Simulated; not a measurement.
## LaZr2O2 under compression: one row to predict

The structure comes from a proposed guess, relaxed at this level; another structure or a mixture of phases may lie lower.

The calculation used DFT PBE, scalar-relativistic, plane waves, PAW. Plane waves to 420 eV, a 12×12×12 mesh through Γ for the 5-atom cell and 0.10 eV Gaussian smearing; no spin polarisation.

```
La Zr O
1.0
     1.68699    0.97398    8.33636
    -1.68699    0.97398    8.33636
     0.00000   -1.94796    8.33636
La Zr O
1 2 2
Direct
  0.00000 0.00000 0.00000
  0.78263 0.78263 0.78263
  0.21737 0.21737 0.21737
  0.40100 0.40100 0.40100
  0.59900 0.59900 0.59900
```

The cell was set to several volumes, with shape and atoms relaxed at each where symmetry leaves them free. Pressure is positive in compression, and energies count from the lowest row. No row has a gap on its mesh.

| row | V (Å³/atom) | P (GPa) | ΔE (meV/atom) |
| --- | --- | --- | --- |
| 1 | 14.464 | 24.74 | 135.8 |
| 2 | 14.958 | ? | ? |
| 3 | 15.451 | 10.38 | 30.1 |
| 4 | 15.944 | 4.76 | 7.1 |
| 5 | 16.437 | -0.02 | 0.0 |
| 6 | 16.930 | -4.08 | 6.5 |
| 7 | 17.423 | -7.53 | 24.6 |
| 8 | 18.081 | -11.32 | 63.6 |

**Question.** Find B = −V·ΔP/ΔV from rows 4 and 6 and from rows 1 and 3, and from the two its slope B′ and its value B0 at zero pressure.

**Answer.** Rows 4 and 6 give −(15.944 + 16.930)/2 × (-4.08 − (4.76))/(16.930 − 15.944) = 147.4 GPa at a mean pressure of 0.34 GPa. Rows 1 and 3 give −(14.464 + 15.451)/2 × (10.38 − (24.74))/(15.451 − 14.464) = 217.6 GPa at a mean pressure of 17.56 GPa. So B′ = (217.6 − 147.4)/(17.56 − (0.34)) = 4.08 and B0 = 147.4 − 4.08 × (0.34) = 146.0 GPa. A third-order Birch–Murnaghan fit to all the energies gives B0 = 146.6 GPa and B′ = 4.4.

**Question.** Estimate the pressure and energy of row 2.

**Answer.** From row 5, V0 = 16.437 × (1 + (-0.02)/146.0) = 16.435 Å³/atom. Murnaghan's form P = (B0/B′)·[(V0/V)^B′ − 1] gives (146.0/4.08) × [(16.435/14.958)^4.08 − 1] = 16.76 GPa; the computed pressure is 16.99 GPa, so the estimate is off by -0.23 GPa. The work of compression from row 3, with the mean of the two pressures, gives ΔE = 30.1 + (16.76 + 10.38)/2 × (15.451 − 14.958)/160.2 × 1000 = 71.9 meV/atom (1 eV/Å³ = 160.2 GPa); the computed value is 71.9 meV/atom.

An odd number of electrons in the primitive cell allows no gap without spin; a larger cell or a magnetic state could open one. All volumes keep the k mesh of the relaxed cell. A later test with randomly moved atoms came back to the same energy, though modes that don't fit the test's cell weren't probed.

Wall time of the runs with 5 atoms in the input, where recorded: PBE cell relaxation (2 runs), 9.8 to 98 s each; PBE fixed-volume relaxation (7 runs), 68 to 90 s each. They ran on one thread of Intel Xeon 6975P-C (Granite Rapids). Launch command: `dft run input.yaml --threads 1 --pin off --max-ram 2560MiB --backend cpu --events-out ev --progress --plain --runs-dir out`. This isn't a like-for-like benchmark. The hosts were shared, and the program was a development build.
